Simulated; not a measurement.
# Calculated with an electronic-structure code: NiS, settings compared

input.yaml:

```yaml
crystal:
  lattice:
    - [1.734701, 3.027996, -0.00797]
    - [-1.748367, 3.035887, 0.005328]
    - [-0.019464, -0.002233, 5.075322]
  atoms:
    - { symbol: Ni, position: [0.996261, 0.01998, 0.999772] }
    - { symbol: Ni, position: [0.01984, 0.989987, 0.498091] }
    - { symbol: S, position: [0.319082, 0.324928, 0.228434] }
    - { symbol: S, position: [0.66024, 0.664066, 0.753585] }
kpoints:
  mp_grid: { grid: [6, 6, 4], shift: [0.5, 0.5, 0.5] }
magnetization:
  spin_polarized: true
scf:
  occupations: { method: fermi_dirac }
hamiltonian:
  pseudopotentials: { kind: paw }
  xc: pbe
basis:
  ecutwfc: 420
output:
  forces: true
  stress: true
  eigenvalues: true
```

The command:

```bash
dft run input.yaml --threads 1 --pin off --max-ram 2560MiB --backend cpu --events-out ev --progress --plain --runs-dir out
```

Origin of the cell: a cell with some sites substituted, so it need not be a known compound.

The smearing width isn't typed, so it takes its default of 0.1 eV.

Output of this run (shortened):

```
SCF iter   1: F=—  HF=-13489.699186 eV  Δρ=1.37e-1  dr2=3.46e1  dr2_m=0.00e0  M=0.000 μB ∫|m|=0.000 μB
SCF iter   2: F=—  HF=-13485.397703 eV  Δρ=3.47e-2  dr2=1.05e0  dr2_m=0.00e0  M=0.000 μB ∫|m|=0.000 μB
SCF iter   3: F=—  HF=-13484.964854 eV  Δρ=2.39e-2  dr2=1.44e0  dr2_m=0.00e0  M=0.000 μB ∫|m|=0.000 μB
SCF iter   4: F=—  HF=-13485.066294 eV  Δρ=6.68e-2  dr2=7.90e0  dr2_m=0.00e0  M=0.000 μB ∫|m|=0.000 μB  recentre
SCF iter   5: F=—  HF=-13482.043546 eV  Δρ=1.54e-1  dr2=1.03e0  dr2_m=8.66e0  M=3.999 μB ∫|m|=3.999 μB
[… 15 lines left out …]
SCF iter  21: F=—  HF=-13484.604365 eV  Δρ=6.85e-4  dr2=8.41e-4  dr2_m=9.77e-14  M=0.000 μB ∫|m|=0.000 μB  recentre
SCF iter  22: F=—  HF=-13484.604331 eV  Δρ=6.67e-5  dr2=8.85e-6  dr2_m=5.58e-14  M=-0.000 μB ∫|m|=0.000 μB
SCF iter  23: F=—  HF=-13484.604332 eV  Δρ=4.07e-5  dr2=2.86e-6  dr2_m=2.69e-12  M=-0.000 μB ∫|m|=0.000 μB
SCF iter  24: F=—  HF=-13484.604332 eV  Δρ=1.03e-5  dr2=1.62e-7  dr2_m=1.69e-13  M=0.000 μB ∫|m|=0.000 μB
SCF iter  25: F=-13484.604332 eV  HF=-13484.604332 eV  Δρ=4.85e-6  dr2=2.85e-8  dr2_m=2.31e-14  M=0.000 μB ∫|m|=0.000 μB
SCF 1 converged in 25 iterations: F = -13484.604332 eV  dr2 = 2.85e-8
SCF converged after 25 iterations
Magnetization: 0.0000 μB (24.0000 up, 24.0000 down)
Absolute magnetization: 0.0000 μB (∫|ρ↑−ρ↓|, with the PAW one-centre terms)
Spin contamination: 0.0000 ħ² per cell (⟨S²⟩ above its minimum at these occupations)
Per-site moments (μB) at R_I (Å): [(-9.134e-8, 0.919209), (2.106e-7, 0.956140), (-6.957e-9, 0.919209), (2.848e-8, 0.952416)]
Free energy (F): -13484.604332 eV
Harris-Foulkes:  -13484.604332 eV  (|F-HF|=1.26e-8)
Internal energy: -13484.495808 eV  (E = F + TS)
E sigma→0 (E₀):  -13484.550070 eV
Entropy (-TS):   -0.108524 eV (-27.131 meV/atom)
Fermi energy:    13.174359 eV
--- Per-component energies (eV) ---
  E_band       = -687.200687
  E_kinetic    = 780.790565
  E_local      = -9017.931247  (includes V_loc(G=0)·N_el)
  E_nonlocal   = 1339.963650
  E_hartree    = 3839.702438
  E_xc         = -363.306104
  E_vxc        = -393.158784  (∫ρ·V_xc dr)
  E_paw        = -4468.810679  (= ΣΔE_a)
  E_vpaw       = -1076.289068  (= ΣTr[D̂ρ^β])
  E_aug_tail   = 0.000998  (compensation charges beyond the density's cutoff)
  E_ewald      = -5594.905428
  E_smearing   = -0.108524  (= −TS)
  Σ components = -13484.604332   (vs F -13484.604332, Δ=0.00e0)
--- Forces (eV/Å), atoms counted from 1 ---
  atom   1  Ni     0.044474    -0.442827    -0.245695
  atom   2  Ni    -0.056799    -0.161697    -0.025806
  atom   3  S      0.008859     0.492453     0.729393
  atom   4  S      0.003465     0.112089    -0.457888
  max |Σ_I F_I| component: 1.72e-5 eV/Å
--- Stress (GPa, compression-positive) ---
       -0.399984       0.236317       0.503324
        0.236317       0.161113       0.905882
        0.503323       0.905881       3.332870
  P = ⅓ Tr σ = 1.0313 GPa (10.313 kbar)
```

The same input was run again with these changes:

1. `scf.lower_state_search` default → "off"
2. `scf.mixing.algorithm` default → anderson; `scf.mixing.beta` default → 0.3; `scf.n_extra_bands` default → 4
3. `scf.n_extra_bands` default → 1; `hamiltonian.hubbard` default → { sites: [{ species: Ni, l: d, u_eff: 4.0 }], double_counting: fll }
4. `hamiltonian.hubbard` default → { sites: [{ species: Ni, l: d, u_eff: 4.0 }], double_counting: fll }; `scf.occupations.method` fermi_dirac → methfessel_paxton; `scf.occupations.width` default → 0.005; `basis.ecutrho_ratio` default → 12

```tsv
run	end	SCF iterations	P (GPa)	max force component (eV/Å)	gap on mesh (eV)	moment (μB)	ΔE(σ→0) (meV/atom)
base	converged	25	1.03	0.729	none	0.00	0
1	converged	25	1.03	0.729	none	0.00	0.00
2	converged	26	1.03	0.729	none	0.00	0.00
3	converged	47	11.31	1.063	0.46	0.00	–
4	converged	46	11.35	1.067	0.46	0.00	–
```

Energies are compared only where functional, datasets, charge and starting cell are the same.

Caveats of the base run: no moments, though an odd count or open d shells may carry them; spin is on but no moment was typed; the k mesh is coarse if the cell is a metal.

Run 3: one start, so the magnetic state may not be the lowest.
Run 4: one start, so the magnetic state may not be the lowest.

Time of the base run: 21 s on 1 thread of AMD EPYC 9R45 96-Core Processor (Zen 5) (shared host), peak memory 0.48 GiB, from the program's own first density.
